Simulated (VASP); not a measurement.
MoS2, 3 atoms in the cell. The cell holds a slab with vacuum, 3 atoms: a = 3.149 Å, b = 3.149 Å, c = 24.520 Å, α = 90.00°, β = 90.00°, γ = 120.00°. The cell was built by a generator and needn't be a form met in nature.

* Program: VASP 6.6.1
* Task: single point
* Functional: PBEsol
* Dispersion: D3(BJ)
* Potentials or basis: VASP PAW PBE potentials, release 64 (S, Mo_sv)
* Cutoff: 520 eV
* k mesh: 12 × 12 × 1
* Occupations: gaussian, width 0.04 eV
* Spin: no spin polarisation
* Dipole correction: yes
* Further INCAR settings: ALGO = Normal; EDIFF = 1e-06; NBANDS = 20

Potentials or basis: VASP PAW PBE potentials, release 64 (S, Mo_sv).

Run with:

```sh
$ cat potpaw_PBE.64/S/POTCAR potpaw_PBE.64/Mo_sv/POTCAR > POTCAR
$ mpirun -np 1 vasp_std > vasp.out
```

Hardware: 1 thread of Intel(R) Xeon(R) Platinum 8488C (Sapphire Rapids) (shared host).

How long does it take, and how much memory?

Run time: 88 s on 1 thread of Intel(R) Xeon(R) Platinum 8488C (Sapphire Rapids), with other jobs on the host, peak memory 0.35 GiB. Counts: scf iterations 23, k points 19.
